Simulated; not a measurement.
**Li started at a second open point in cubic perovskite CsSnBr3, 41 atoms, charge +1**

All numbers come from an electronic-structure code (PAW, plane waves, no spin–orbit coupling) at the single k point (¼, ¼, ¼) without its symmetry partners. The atoms were relaxed with PBEsol in a fixed cell; other functionals are single points on those atoms unless said otherwise. The valence top and gap of the host come from its small cell on a dense mesh, with the band extrema sought between the mesh points, lined up by the mean potential, PBEsol gap 0.17 eV, HSE06 gap 0.65 eV. The charge correction uses an assumed dielectric constant of 30.

Cell: a = 11.500 Å, b = 11.500 Å, c = 11.500 Å, α = 90.00°, β = 90.00°, γ = 90.00°.

Nearest atoms after relaxation, from the placed atom (for vacancies from the middle of the vacant sites): Br at 2.60 Å, Br at 2.61 Å, Br at 2.61 Å, Br at 2.61 Å, Cs at 3.45 Å, Cs at 3.46 Å.

Chemical potentials μ are those of reference phases of the elements at zero temperature by the same functional (the usual solids, diamond for C, grey Sn, and the molecules H2, N2, O2, F2, Cl2, Br2 and S8).

```csv
functional,E(defect) − E(host) − Σ nμ + q·E_VBM (eV),monopole (eV),alignment (eV),formation energy at E_F = VBM (eV),moment (μB),"wall time, shared host"
PBEsol,-0.54,0.06,0.07,-0.41,0 (no spin),6.5 s on NVIDIA GB300 (relaxation)
```

Question: Estimate the formation energy and moment that HSE06 gives on these atoms.

Answer: -0.45 eV at E_F = VBM (-0.58 eV before the monopole term 0.06 eV and the alignment 0.07 eV), moment 0 (no spin).

Question: How does the monopole term follow by hand for this cubic cell?

Answer: q²·α·e²/(4πε₀)/(2εL) with the Madelung constant α = 2.837 and e²/4πε₀ = 14.40 eV·Å: 1 × 2.837 × 14.40 / (2 × 30 × 11.500) = 0.06 eV.

All elements are taken at their own reference at once; growth conditions shift these energies, within the limits that competing phases set.

The ideal cubic host may itself distort, and that gain is in these energies.

One k point and a cell of this size can leave errors of several tenths of an eV in such numbers.
